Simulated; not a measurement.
Method: DFT PBE, scalar-relativistic, plane waves, PAW. Cutoff 420 eV, Γ-centred meshes of about 0.25 Å⁻¹ or finer for metals and 0.3 Å⁻¹ for insulators (2π included), Gaussian smearing. No spin polarisation.

These are static total energies at zero pressure.

Two forms of Ba₂In₂SbH₃ were relaxed alike.

1.

```yaml
crystal:
  lattice:
    - [2.58098, 1.49013, 11.13816]
    - [-2.58098, 1.49013, 11.13816]
    - [0.00000, -2.98026, 11.13816]
  atoms:
    - { symbol: Ba, position: [0.88632, 0.88632, 0.88632] }
    - { symbol: Ba, position: [0.11368, 0.11368, 0.11368] }
    - { symbol: In, position: [0.70351, 0.70351, 0.70351] }
    - { symbol: In, position: [0.29649, 0.29649, 0.29649] }
    - { symbol: Sb, position: [0.50000, 0.50000, 0.50000] }
    - { symbol: H, position: [0.50000, 0.50000, 0.00000] }
    - { symbol: H, position: [0.00000, 0.50000, 0.50000] }
    - { symbol: H, position: [0.50000, 0.00000, 0.50000] }
```

2.

```yaml
crystal:
  lattice:
    - [4.43125, 0.00000, 0.00000]
    - [-2.21562, 3.83757, 0.00000]
    - [0.00000, 0.00000, 12.36904]
  atoms:
    - { symbol: Ba, position: [0.00000, 0.00000, 0.24697] }
    - { symbol: Ba, position: [0.00000, 0.00000, 0.91621] }
    - { symbol: In, position: [0.66667, 0.33333, 0.44612] }
    - { symbol: In, position: [0.33333, 0.66667, 0.70110] }
    - { symbol: Sb, position: [0.00000, 0.00000, 0.57242] }
    - { symbol: H, position: [0.66667, 0.33333, 0.90056] }
    - { symbol: H, position: [0.33333, 0.66667, 0.30004] }
    - { symbol: H, position: [0.33333, 0.66667, 0.07108] }
```

Question: Which form is favoured at zero pressure, and by what margin per atom?

Answer: Cell 2 is lower, by 12 meV/atom. Cell 1 has space group R-3m (No. 166), 32.1 Å³/atom and a gap of 1.00 eV on its mesh; cell 2 has space group P3m1 (No. 156), 26.3 Å³/atom and no gap. Counting H or Sb atoms around Ba and In (for each partner element, those within 1.25 times its shortest distance or 1.15 times the sum of covalent radii, where it is the nearest in units of that sum or under 1.3; a plus sign parts groups by distance over the sum of covalent radii; a slash parts the counts of unlike sites), cell 1 has Ba 3, In 3 and cell 2 has Ba 4/3+4, In 3. The denser one is the lower, and pressure would at first widen the difference. In cell 1, Ba has 3 Sb at 3.47 Å and 3 In at 3.93 Å; In has 3 H at 1.93 Å, 3 In at 3.87 Å and 3 Ba at 3.93 Å; around Sb lie 6 Ba at 3.47 Å; H has 2 In at 1.93 Å. In cell 2, Ba on its first site is surrounded by 3 H at 2.64 Å, 3 H at 3.36 Å, 3 In at 3.55 Å and 1 Sb at 4.03 Å; around In on its first site lie 3 Sb at 3.00 Å, 3 H at 3.13 Å and 3 Ba at 3.55 Å; Sb has 6 In at 3.00–3.01 Å; H on its first site has 3 Ba at 2.57 Å and 3 H at 3.32 Å; 4 more sites not described. Both come from trial cells of a structure search, whose lowest cell (R-3m, 25.6 Å³/atom) lies 121 meV/atom below the lower of the two.

The k mesh leaves some 4 meV/atom of noise in the energy of each metallic cell. Spin–orbit coupling, which can matter for Sb, is left out. Kohn–Sham gaps at this level usually fall short of measured ones. The missing spin–orbit coupling can work the other way here. With hydrogen, zero-point motion can shift such differences by 10 meV/atom or more. Cells relaxed within their symmetry can be saddle points. Some candidate types were left out of the draw beforehand, so a known form may be missing.

Cost: 3 of the runs behind this (PBE cell relaxation; inputs of 8 atoms) needed 49 s to 9.2 min of wall time each, on one thread of Arm Neoverse V1. Launch command: `dft run input.yaml --threads 1 --pin off --max-ram 2560MiB --backend cpu --events-out ev --progress --plain --runs-dir out`. The hosts were shared with other jobs. The program was a development build.
